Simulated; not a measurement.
YbF2, one cell by several methods

```
Yb F
1.0
     0.00000    2.82439    2.82439
     2.82439    0.00000    2.82439
     2.82439    2.82439    0.00000
Yb F
1 2
Direct
  0.00000 0.00000 0.00000
  0.25000 0.25000 0.25000
  0.75000 0.75000 0.75000
```

Atom numbers follow the list: Yb1, F2, F3.

The cell was built from the fluorite type and relaxed in the same program, and has space group Fm-3m; it needn't be a known or the stable phase.

Where the f shell is localised, expect the real compound to differ from this run without U.

No spin–orbit coupling, which matters for the heavy atoms here.

Levels of theory: DFT, PBE, PAW with the program's default frozen-core files, scalar-relativistic; DFT, PBE, all-electron LAPW, scalar-relativistic.

For PAW: a Γ-centred 13×13×13 k mesh, Fermi–Dirac smearing of 0.08 eV, cutoff 420 eV, no spin polarisation. LAPW targets a basis error of 1 meV/atom. The runs share mesh, smearing and spin set-up. Plane-wave (PAW) pressures include the program's estimate of the Pulay term.

Stress and pressure are positive in compression.

Levels count from the Fermi level.

PAW results:

| quantity | PAW |
| --- | --- |
| pressure (GPa) | 0.00 |
| highest filled level at Γ (eV) | -0.395 |
| lowest empty level at Γ (eV) | 3.171 |
| highest filled level at L (eV) | -0.364 |
| lowest empty level at L (eV) | 3.100 |
| highest filled level at X (eV) | -0.334 |
| lowest empty level at X (eV) | 1.148 |

**Question.** What does LAPW (all electrons) give for the same quantities?

**Answer.** 
| quantity | LAPW |
| --- | --- |
| pressure (GPa) | 0.01 |
| highest filled level at Γ (eV) | -0.395 |
| lowest empty level at Γ (eV) | 3.176 |
| highest filled level at L (eV) | -0.364 |
| lowest empty level at L (eV) | 3.102 |
| highest filled level at X (eV) | -0.335 |
| lowest empty level at X (eV) | 1.155 |

Time and hardware: of two timed runs behind this (inputs of 3 atoms), the shorter took 23 s of wall time and the longer 64 s, on one thread (processor not recorded). The program was a development build.
